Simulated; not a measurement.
Computed with DFT PBE, scalar-relativistic, plane waves, PAW. The final run on the 12-atom cell used 420 eV, a Γ-centred 6×6×2 mesh, 0.02 eV smearing and no spin polarisation.

Formation energies are uncorrected and count from the elements' standard states at the same level.

Q: Propose a candidate for a tetragonal semiconductor that holds Sb and 2 more elements, with a gap near 0.9 eV, a formation energy near −0.16 eV/atom and a density near 4.36 g/cm³, in a cell of 12 atoms.

A: Al₅InSb₆, space group P-4m2 (No. 115). Around Al on a site of symmetry 2mm lie 4 Sb at 2.70–2.71 Å; Al on a second site of symmetry 2mm is surrounded by 4 Sb at 2.71 Å; around In lie 4 Sb at 2.83 Å; Sb on its first site is surrounded by 4 Al at 2.71 Å; 3 more sites not described.

```cif
data_structure
_symmetry_space_group_name_H-M 'P 1'
_symmetry_Int_Tables_number 1
_cell_length_a 4.4500
_cell_length_b 4.4500
_cell_length_c 18.8566
_cell_angle_alpha 90.000
_cell_angle_beta 90.000
_cell_angle_gamma 90.000
_cell_volume 373.41
loop_
_atom_site_label
_atom_site_type_symbol
_atom_site_fract_x
_atom_site_fract_y
_atom_site_fract_z
_atom_site_occupancy
Al1 Al 0.00000 0.00000 0.82656 1
Al2 Al 0.50000 0.50000 0.66319 1
Al3 Al 0.00000 0.00000 0.50000 1
Al4 Al 0.50000 0.50000 0.33681 1
Al5 Al 0.00000 0.00000 0.17344 1
In1 In 0.50000 0.50000 0.00000 1
Sb1 Sb 0.50000 0.00000 0.74483 1
Sb2 Sb 0.00000 0.50000 0.58159 1
Sb3 Sb 0.50000 0.00000 0.41841 1
Sb4 Sb 0.00000 0.50000 0.25517 1
Sb5 Sb 0.50000 0.00000 0.09279 1
Sb6 Sb 0.00000 0.50000 0.90721 1
```

The volume per atom is 31.12 Å³ and the density is 4.36 g/cm³. The energy over the elements is −0.156 eV/atom and the gap on the 6×6×2 mesh of the 12-atom cell is 0.88 eV.

It was reached by relaxing an invented guess, and it needn't be the stable form of this composition. The answer needn't be unique; the calculation gave this one.

These runs have no spin–orbit coupling, which can matter for Sb. Kohn–Sham gaps at this level usually fall short of measured ones. The missing spin–orbit coupling can work the other way here. A later test with randomly moved atoms came back to the same energy, though modes that don't fit the test's cell weren't probed.

Wall-clock times with 12 atoms in the input, where recorded: PBE single point, 8.5 s; PBE cell relaxation (2 runs), 81 s to 3.6 min each. They ran on one thread of Intel Xeon Platinum 8259CL (Skylake/Cascade Lake). Launch command: `dft run input.yaml --threads 1 --pin off --max-ram 2560MiB --backend cpu --events-out ev --progress --plain --runs-dir out`. Each time covers all that its run computed. The hosts were shared, so the times are rough. The program was a development build.
